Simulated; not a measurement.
Below is a relaxed structure of Hg₂Pb. The cell was found from a structure generator's guess, not taken from experiment.

Level of theory: DFT PBE, scalar-relativistic, plane waves, PAW. Cutoff 420 eV, Γ-centred mesh, Gaussian smearing, no spin polarisation.

```xyz
3
Lattice="3.4989 0.0000 0.0000 -1.7494 3.0301 0.0000 0.0000 0.0000 8.0542" Properties=species:S:1:pos:R:3 pbc="T T T"
Hg    0.0000    2.0201    2.7666
Hg    1.7494    1.0100    5.2876
Pb    0.0000    0.0000    0.0000
```

Formation energies are uncorrected and refer to the elements' standard structures at the same level. The references include crystalline Hg.

**Question.** Find its symmetry and describe it.

**Answer.** P-3m1 (No. 164), with Hg and Pb ordered on fcc sites. Conventional cell: a = 3.499 Å, c = 8.054 Å. Hg has 3 Hg at 3.23 Å, 3 Pb at 3.43 Å and 6 Hg at 3.50 Å; Pb is surrounded by 6 Hg at 3.43 Å and 6 Pb at 3.50 Å.

**Question.** How far does it lie from the elements in energy?

**Answer.** +0.02 eV/atom. The formation energy is too near zero to say whether this cell lies below the elements.

**Question.** Is it a metal?

**Answer.** Yes, bands cross the Fermi level on the 18×18×6 mesh.

**Question.** From what recipe could a structure generator have reached it?

**Answer.** One such recipe: close-packed layers stacked ABC, next cell at A (P-3m1, No. 164). Other recipes can lead to the same cell.

The last run used an 18×18×6 mesh (in the run's order of axes) for its 3-atom cell and Gaussian smearing of 0.10 eV. For metals, differences of a few meV/atom aren't resolved. These runs have no spin–orbit coupling, which can matter for Hg and Pb. Symmetry constrained the relaxation, so the result can be a saddle point.

Wall times with 3 atoms in the input, where recorded: PBE single point, 3.5 s; PBE cell relaxation, 4.8 min. They ran on one thread of Arm Neoverse N1. Launch command: `dft run input.yaml --threads 1 --pin off --max-ram 2560MiB --backend cpu --events-out ev --progress --plain --runs-dir out`. This isn't a like-for-like benchmark. The hosts were shared with other jobs. The program was a development build.
